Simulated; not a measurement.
The calculation used DFT PBE, scalar-relativistic, plane waves, PAW. All cells share a 420 eV cutoff and Γ-centred k meshes spaced about 0.3 Å⁻¹ or finer (0.25 for metals, 2π included). No spin polarisation.

Relaxed forms of WS3:

Cell 1. Space group P6_3 (No. 173), hexagonal, a = 9.869 Å, c = 2.946 Å. W has 3 S at 2.29 Å, 3 S at 2.48 Å and 2 W at 2.95 Å; S has 1 W at 2.29 Å and 1 W at 2.48 Å.

Cell 2. Space group Cmmm (No. 65), orthorhombic, a = 4.662 Å, b = 9.230 Å, c = 3.328 Å. W is surrounded by 6 S at 2.33–2.43 Å; S on a site of symmetry m2m is surrounded by 2 W at 2.43 Å and 2 S at 2.57 Å; around S on a site of symmetry mmm lie 2 W at 2.33 Å.

Problem. Order them by Kohn–Sham gap, widest first, and say which is lowest in energy.

Solution. Gaps on the mesh: 0.82 eV for cell 1, none for cell 2. Lowest in energy is cell 1; cell 2 lies 180 meV/atom higher. The lowest form also has the widest gap. Counting S atoms around W (those within 1.25 times the shortest such distance or 1.15 times the sum of covalent radii): cell 1 (P6_3, 31.1 Å³/atom) has W 6; cell 2 (Cmmm, 17.9 Å³/atom) has W 6.

Gaps are read on each cell's k mesh and can be smaller between its points; Kohn–Sham gaps at this level usually fall short of measured ones, and a small gap can close altogether. Weakly bound directions are ill-defined at this level, which has no dispersion term (P6_3), and this can change margins and order among such cells. These runs have no spin–orbit coupling, which can matter for W. With atoms moved at random, cell 1 ended within 5 meV/atom of its own energy, in a cell of lower symmetry. Other cells relaxed within their symmetry can be saddle points. Some candidate types were left out of the draw beforehand, so a known form may be missing.

The lower-energy form fits a picture of chains in which neighbouring W atoms share three bridging sulfurs. With no short S–S contact listed, it can be read as W(VI) and sulfide, so the 0.82 eV gap probably separates filled S 3p states from empty W 5d states. The split into W–S distances of 2.29 and 2.48 Å suggests an off-centre shift of the d⁰ ion, driven by mixing of those states. The W–W spacing of 2.95 Å then need not mean a metal–metal bond.

In the Cmmm form, the S–S contacts of 2.57 Å are too long for normal disulfide bonds. They suggest partly oxidised sulfur and some electrons left in W 5d, which would fit the missing gap. Both forms have six sulfurs around W, so that count alone doesn't explain the difference.

Dispersion would probably favour the much denser Cmmm cell and narrow the 180 meV/atom margin. The ranking doesn't show that either form resists decomposition into WS₂ and sulfur.

Wall-clock times, where recorded: PBE cell relaxation (2 runs, 4 to 8 atoms), 41 to 70 s each on one thread; PBE phonon run, 11 min on 3 threads. They ran on Arm Neoverse V1. Launch command of the longest: `dft run input.yaml --threads 3 --pin off --max-ram 7680MiB --backend cpu --events-out ev --progress --plain --runs-dir out`. This isn't a like-for-like benchmark. The hosts were shared with other jobs. The program was a development build.
